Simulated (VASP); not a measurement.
# C: molecular dynamics at constant enthalpy

C, P6_3/mmc (no. 194), 240 atoms in the cell. PBE with D3(BJ), molecular dynamics; PAW potentials C (PBE set).

Ensemble: NpH; Starting temperature (K): 500; Forces from: machine-learned force field; Force field trained on: 36 atoms, 2x2x2 mesh.

## Input

INCAR.step1:
```
SYSTEM = C
IBRION = 0
ISIF = 3
ISYM = 0
LANGEVIN_GAMMA = 5
LANGEVIN_GAMMA_L = 5
MDALGO = 3
ML_LMLFF = .TRUE.
ML_MODE = run
ML_OUTBLOCK = 10
NSW = 5000
PMASS = 500
POTIM = 1.0
RANDOM_SEED = 174355 0 0
TEBEG = 500
TEEND = 500
```

INCAR.step2, as INCAR.step1 but for:
```
- LANGEVIN_GAMMA = 5
- LANGEVIN_GAMMA_L = 5
- NSW = 5000
+ LANGEVIN_GAMMA = 0
+ LANGEVIN_GAMMA_L = 0
+ NSW = 20000
```

KPOINTS:
```
k-points
0
Gamma
  1 1 1
```

POSCAR.step1:
```
C
1.0
   12.3050000000      0.0000000000      0.0000000000
    0.0000000000     12.7877311122      0.0000000000
    0.0000000000      0.0000000000     13.4160000000
C
240
Direct
    0.0000000000      0.0000000000      0.1250000000
    0.0000000000      0.0000000000      0.6250000000
    0.0000000000      0.3333333333      0.1250000000
    0.0000000000      0.3333333333      0.6250000000
    0.0000000000      0.6666666667      0.1250000000
    0.0000000000      0.6666666667      0.6250000000
    0.2000000000      0.0000000000      0.1250000000
    0.2000000000      0.0000000000      0.6250000000
    0.2000000000      0.3333333333      0.1250000000
    0.2000000000      0.3333333333      0.6250000000
    0.2000000000      0.6666666667      0.1250000000
    0.2000000000      0.6666666667      0.6250000000
    0.4000000000      0.0000000000      0.1250000000
    0.4000000000      0.0000000000      0.6250000000
    0.4000000000      0.3333333333      0.1250000000
    0.4000000000      0.3333333333      0.6250000000
    0.4000000000      0.6666666667      0.1250000000
    0.4000000000      0.6666666667      0.6250000000
    0.6000000000      0.0000000000      0.1250000000
    0.6000000000      0.0000000000      0.6250000000
    0.6000000000      0.3333333333      0.1250000000
    0.6000000000      0.3333333333      0.6250000000
    0.6000000000      0.6666666667      0.1250000000
    0.6000000000      0.6666666667      0.6250000000
    0.8000000000      0.0000000000      0.1250000000
    0.8000000000      0.0000000000      0.6250000000
    0.8000000000      0.3333333333      0.1250000000
    0.8000000000      0.3333333333      0.6250000000
    0.8000000000      0.6666666667      0.1250000000
    0.8000000000      0.6666666667      0.6250000000
    0.1000000000      0.1666666667      0.1250000000
    0.1000000000      0.1666666667      0.6250000000
    0.1000000000      0.5000000000      0.1250000000
    0.1000000000      0.5000000000      0.6250000000
    0.1000000000      0.8333333333      0.1250000000
    0.1000000000      0.8333333333      0.6250000000
    0.3000000000      0.1666666667      0.1250000000
    0.3000000000      0.1666666667      0.6250000000
    0.3000000000      0.5000000000      0.1250000000
    0.3000000000      0.5000000000      0.6250000000
    0.3000000000      0.8333333333      0.1250000000
    0.3000000000      0.8333333333      0.6250000000
    0.5000000000      0.1666666667      0.1250000000
    0.5000000000      0.1666666667      0.6250000000
    0.5000000000      0.5000000000      0.1250000000
    0.5000000000      0.5000000000      0.6250000000
    0.5000000000      0.8333333333      0.1250000000
    0.5000000000      0.8333333333      0.6250000000
    0.7000000000      0.1666666667      0.1250000000
    0.7000000000      0.1666666667      0.6250000000
    0.7000000000      0.5000000000      0.1250000000
    0.7000000000      0.5000000000      0.6250000000
    0.7000000000      0.8333333333      0.1250000000
    0.7000000000      0.8333333333      0.6250000000
    0.9000000000      0.1666666667      0.1250000000
    0.9000000000      0.1666666667      0.6250000000
    0.9000000000      0.5000000000      0.1250000000
    0.9000000000      0.5000000000      0.6250000000
    0.9000000000      0.8333333333      0.1250000000
    0.9000000000      0.8333333333      0.6250000000
    0.0000000000      0.0000000000      0.3750000000
    0.0000000000      0.0000000000      0.8750000000
    0.0000000000      0.3333333333      0.3750000000
    0.0000000000      0.3333333333      0.8750000000
    0.0000000000      0.6666666667      0.3750000000
    0.0000000000      0.6666666667      0.8750000000
    0.2000000000      0.0000000000      0.3750000000
    0.2000000000      0.0000000000      0.8750000000
    0.2000000000      0.3333333333      0.3750000000
[... 119 lines left out ...]
    0.3000000000      0.3888888889      0.3750000000
    0.3000000000      0.3888888889      0.8750000000
    0.3000000000      0.7222222222      0.3750000000
    0.3000000000      0.7222222222      0.8750000000
    0.5000000000      0.0555555555      0.3750000000
    0.5000000000      0.0555555555      0.8750000000
    0.5000000000      0.3888888889      0.3750000000
    0.5000000000      0.3888888889      0.8750000000
    0.5000000000      0.7222222222      0.3750000000
    0.5000000000      0.7222222222      0.8750000000
    0.7000000000      0.0555555555      0.3750000000
    0.7000000000      0.0555555555      0.8750000000
    0.7000000000      0.3888888889      0.3750000000
    0.7000000000      0.3888888889      0.8750000000
    0.7000000000      0.7222222222      0.3750000000
    0.7000000000      0.7222222222      0.8750000000
    0.9000000000      0.0555555555      0.3750000000
    0.9000000000      0.0555555555      0.8750000000
    0.9000000000      0.3888888889      0.3750000000
    0.9000000000      0.3888888889      0.8750000000
    0.9000000000      0.7222222222      0.3750000000
    0.9000000000      0.7222222222      0.8750000000
    0.0000000000      0.2222222222      0.3750000000
    0.0000000000      0.2222222222      0.8750000000
    0.0000000000      0.5555555555      0.3750000000
    0.0000000000      0.5555555555      0.8750000000
    0.0000000000      0.8888888889      0.3750000000
    0.0000000000      0.8888888889      0.8750000000
    0.2000000000      0.2222222222      0.3750000000
    0.2000000000      0.2222222222      0.8750000000
    0.2000000000      0.5555555555      0.3750000000
    0.2000000000      0.5555555555      0.8750000000
    0.2000000000      0.8888888889      0.3750000000
    0.2000000000      0.8888888889      0.8750000000
    0.4000000000      0.2222222222      0.3750000000
    0.4000000000      0.2222222222      0.8750000000
    0.4000000000      0.5555555555      0.3750000000
    0.4000000000      0.5555555555      0.8750000000
    0.4000000000      0.8888888889      0.3750000000
    0.4000000000      0.8888888889      0.8750000000
    0.6000000000      0.2222222222      0.3750000000
    0.6000000000      0.2222222222      0.8750000000
    0.6000000000      0.5555555555      0.3750000000
    0.6000000000      0.5555555555      0.8750000000
    0.6000000000      0.8888888889      0.3750000000
    0.6000000000      0.8888888889      0.8750000000
    0.8000000000      0.2222222222      0.3750000000
    0.8000000000      0.2222222222      0.8750000000
    0.8000000000      0.5555555555      0.3750000000
    0.8000000000      0.5555555555      0.8750000000
    0.8000000000      0.8888888889      0.3750000000
    0.8000000000      0.8888888889      0.8750000000
```

Commands (each step's output is kept before the next begins):
```
cat potpaw_PBE.64/C/POTCAR > POTCAR
cp ../ML_FF ML_FF
cp INCAR.step1 INCAR
cp POSCAR.step1 POSCAR
mpirun -np 8 vasp_std > vasp.out
cp CONTCAR POSCAR
cp ../ML_FF ML_FF
cp INCAR.step2 INCAR
mpirun -np 8 vasp_std > vasp.out
```

## Result

- Mean volume (Å³/atom): 8.956
- Mean temperature (K): 492
- Standard error of the mean temperature (K): 0.3
- Spread of the conserved energy (meV/atom): 0.20
- Standard error of the mean volume (Å³/atom): 0.0030
- Mean pressure (GPa): 0.00
- First-shell coordination: C-C 3.0
- Force error on the training data (eV/Å): 0.036
- Energy error on the training data (eV/atom): 0.0004

Course of the run:

| Time (fs) | Temperature (K) | Potential energy less the first (meV/atom) | Conserved energy less the first (meV/atom) | Volume (Å³/atom) |
|---|---|---|---|---|
| 10 | 474 | 0.0 | 0.00 | 8.869 |
| 1520 | 499 | -3.3 | -0.04 | 9.056 |
| 3030 | 534 | -7.8 | -0.10 | 9.081 |
| 4550 | 471 | 0.5 | -0.01 | 8.791 |
| 6230 | 508 | -4.4 | -0.00 | 8.829 |
| 7740 | 498 | -3.1 | -0.03 | 9.145 |
| 9250 | 479 | -0.7 | 0.00 | 8.875 |
| 10760 | 497 | -3.0 | -0.06 | 8.806 |
| 12270 | 479 | -0.6 | -0.01 | 9.089 |
| 13780 | 479 | -0.7 | -0.04 | 8.904 |
| 15460 | 498 | -3.1 | -0.02 | 8.861 |
| 16980 | 474 | 0.0 | 0.01 | 8.900 |
| 18490 | 505 | -4.1 | -0.06 | 9.075 |
| 20000 | 518 | -5.7 | 0.01 | 9.030 |

REPORT:
```
MDALGO =   3
        LANGEVIN_GAMMA =     0.000
      LANGEVIN_GAMMA_L =     0.000
               SCALING =       0
                 CNEXP =     9.000   14.000
                 PMASS =   500.00000
   LATTICE_CONSTRAINTS =   T T T (X,Y,Z) = 9 degree(s) of freedom
           RANDOM_SEED =            174355                0                0

   original number of atomic DOF:        720
   number of independent constraints:      0
   number of active DOF:                 720

========================================
         MD step No.      10
========================================

   p_b>      0.000    -10.280      7.435     -2.845

   t_b>    500.000    472.655    608.971    474.338

  >Energies
                    E_tot             E_pot             E_kin               EPS                ES
   e_b>   -0.22184565E+04   -0.22333556E+04    0.14899121E+02    0.00000000E+00    0.00000000E+00

           RANDOM_SEED =            174355            14580                0

[... steps left out ...]

========================================
         MD step No.   20000
========================================

   p_b>      0.000     -8.986      7.938     -1.047

   t_b>    500.000    515.509    744.368    518.334

  >Energies
                    E_tot             E_pot             E_kin               EPS                ES
   e_b>   -0.22184541E+04   -0.22347352E+04    0.16281078E+02    0.00000000E+00    0.00000000E+00

           RANDOM_SEED =            174355           160000               29
```

REPORT.step1:
```
MDALGO =   3
        LANGEVIN_GAMMA =     5.000
      LANGEVIN_GAMMA_L =     5.000
               SCALING =       0
                 CNEXP =     9.000   14.000
                 PMASS =   500.00000
   LATTICE_CONSTRAINTS =   T T T (X,Y,Z) = 9 degree(s) of freedom
           RANDOM_SEED =            174355                0                0

   original number of atomic DOF:        720
   number of independent constraints:      0
   number of active DOF:                 720

  Atomic velocities initialized by STEP_tb

  Lattice velocities initialized by STEP_tb

========================================
         MD step No.      10
========================================

   p_b>      0.000     24.874      3.498     28.372

   t_b>    500.000    233.083    408.574    235.250

  >Energies
                    E_tot             E_pot             E_kin               EPS                ES
   e_b>   -0.22327280E+04   -0.22401173E+04    0.73892804E+01    0.00000000E+00    0.00000000E+00

           RANDOM_SEED =            174355            16038                0

[... steps left out ...]

========================================
         MD step No.    5000
========================================

   p_b>      0.000     -3.103      7.368      4.265

   t_b>    500.000    463.335    641.604    465.535

  >Energies
                    E_tot             E_pot             E_kin               EPS                ES
   e_b>   -0.22184302E+04   -0.22330529E+04    0.14622640E+02    0.00000000E+00    0.00000000E+00

           RANDOM_SEED =            174355           291458                7
```

OSZICAR:
```
10 T=   474. E= -.22184565E+04 F= -.22333556E+04 E0= -.22333556E+04  EK= 0.14899E+02 SP= 0.00E+00 SK= 0.00E+00
     20 T=   506. E= -.22184644E+04 F= -.22343728E+04 E0= -.22343728E+04  EK= 0.15908E+02 SP= 0.00E+00 SK= 0.00E+00
     30 T=   473. E= -.22184577E+04 F= -.22333224E+04 E0= -.22333224E+04  EK= 0.14865E+02 SP= 0.00E+00 SK= 0.00E+00
     40 T=   502. E= -.22184653E+04 F= -.22342183E+04 E0= -.22342183E+04  EK= 0.15753E+02 SP= 0.00E+00 SK= 0.00E+00
     50 T=   516. E= -.22184643E+04 F= -.22346700E+04 E0= -.22346700E+04  EK= 0.16206E+02 SP= 0.00E+00 SK= 0.00E+00
     60 T=   470. E= -.22184525E+04 F= -.22332159E+04 E0= -.22332159E+04  EK= 0.14763E+02 SP= 0.00E+00 SK= 0.00E+00
     70 T=   487. E= -.22184562E+04 F= -.22337401E+04 E0= -.22337401E+04  EK= 0.15284E+02 SP= 0.00E+00 SK= 0.00E+00
     80 T=   492. E= -.22184584E+04 F= -.22339137E+04 E0= -.22339137E+04  EK= 0.15455E+02 SP= 0.00E+00 SK= 0.00E+00
     90 T=   485. E= -.22184613E+04 F= -.22336863E+04 E0= -.22336863E+04  EK= 0.15225E+02 SP= 0.00E+00 SK= 0.00E+00
    100 T=   490. E= -.22184574E+04 F= -.22338607E+04 E0= -.22338607E+04  EK= 0.15403E+02 SP= 0.00E+00 SK= 0.00E+00
[... left out ...]
  16920 T=   498. E= -.22184638E+04 F= -.22341153E+04 E0= -.22341153E+04  EK= 0.15651E+02 SP= 0.00E+00 SK= 0.00E+00
  17440 T=   490. E= -.22184638E+04 F= -.22338468E+04 E0= -.22338468E+04  EK= 0.15383E+02 SP= 0.00E+00 SK= 0.00E+00
  17950 T=   507. E= -.22184682E+04 F= -.22343784E+04 E0= -.22343784E+04  EK= 0.15910E+02 SP= 0.00E+00 SK= 0.00E+00
  18460 T=   470. E= -.22184449E+04 F= -.22332211E+04 E0= -.22332211E+04  EK= 0.14776E+02 SP= 0.00E+00 SK= 0.00E+00
  18970 T=   479. E= -.22184558E+04 F= -.22334961E+04 E0= -.22334961E+04  EK= 0.15040E+02 SP= 0.00E+00 SK= 0.00E+00
  19490 T=   500. E= -.22184653E+04 F= -.22341828E+04 E0= -.22341828E+04  EK= 0.15718E+02 SP= 0.00E+00 SK= 0.00E+00
  20000 T=   518. E= -.22184541E+04 F= -.22347352E+04 E0= -.22347352E+04  EK= 0.16281E+02 SP= 0.00E+00 SK= 0.00E+00
```

OSZICAR.step1:
```
10 T=   235. E= -.22327280E+04 F= -.22401173E+04 E0= -.22401173E+04  EK= 0.73893E+01 SP= 0.00E+00 SK= 0.00E+00
     20 T=   234. E= -.22318011E+04 F= -.22391615E+04 E0= -.22391615E+04  EK= 0.73603E+01 SP= 0.00E+00 SK= 0.00E+00
     30 T=   250. E= -.22312124E+04 F= -.22390722E+04 E0= -.22390722E+04  EK= 0.78598E+01 SP= 0.00E+00 SK= 0.00E+00
     40 T=   277. E= -.22304476E+04 F= -.22391328E+04 E0= -.22391328E+04  EK= 0.86853E+01 SP= 0.00E+00 SK= 0.00E+00
     50 T=   308. E= -.22297556E+04 F= -.22394296E+04 E0= -.22394296E+04  EK= 0.96740E+01 SP= 0.00E+00 SK= 0.00E+00
     60 T=   330. E= -.22289229E+04 F= -.22392811E+04 E0= -.22392811E+04  EK= 0.10358E+02 SP= 0.00E+00 SK= 0.00E+00
     70 T=   357. E= -.22282191E+04 F= -.22394251E+04 E0= -.22394251E+04  EK= 0.11206E+02 SP= 0.00E+00 SK= 0.00E+00
     80 T=   322. E= -.22275115E+04 F= -.22376260E+04 E0= -.22376260E+04  EK= 0.10115E+02 SP= 0.00E+00 SK= 0.00E+00
     90 T=   362. E= -.22269077E+04 F= -.22382645E+04 E0= -.22382645E+04  EK= 0.11357E+02 SP= 0.00E+00 SK= 0.00E+00
    100 T=   371. E= -.22262240E+04 F= -.22378622E+04 E0= -.22378622E+04  EK= 0.11638E+02 SP= 0.00E+00 SK= 0.00E+00
[... left out ...]
   4230 T=   497. E= -.22171939E+04 F= -.22327992E+04 E0= -.22327992E+04  EK= 0.15605E+02 SP= 0.00E+00 SK= 0.00E+00
   4360 T=   515. E= -.22169551E+04 F= -.22331422E+04 E0= -.22331422E+04  EK= 0.16187E+02 SP= 0.00E+00 SK= 0.00E+00
   4490 T=   462. E= -.22182920E+04 F= -.22328034E+04 E0= -.22328034E+04  EK= 0.14511E+02 SP= 0.00E+00 SK= 0.00E+00
   4620 T=   424. E= -.22204424E+04 F= -.22337711E+04 E0= -.22337711E+04  EK= 0.13329E+02 SP= 0.00E+00 SK= 0.00E+00
   4740 T=   469. E= -.22196916E+04 F= -.22344355E+04 E0= -.22344355E+04  EK= 0.14744E+02 SP= 0.00E+00 SK= 0.00E+00
   4870 T=   481. E= -.22184543E+04 F= -.22335728E+04 E0= -.22335728E+04  EK= 0.15118E+02 SP= 0.00E+00 SK= 0.00E+00
   5000 T=   466. E= -.22184302E+04 F= -.22330529E+04 E0= -.22330529E+04  EK= 0.14623E+02 SP= 0.00E+00 SK= 0.00E+00
```

Limits: the forces come from a machine-learned force field (ML_FF) trained on 36 atoms, 2x2x2 mesh in a run that isn't shown, not from a calculation at each step.

VASP 6.6.1 took 124 s on 8 cores (Intel Xeon 6975P-C (Granite Rapids)), a shared host.
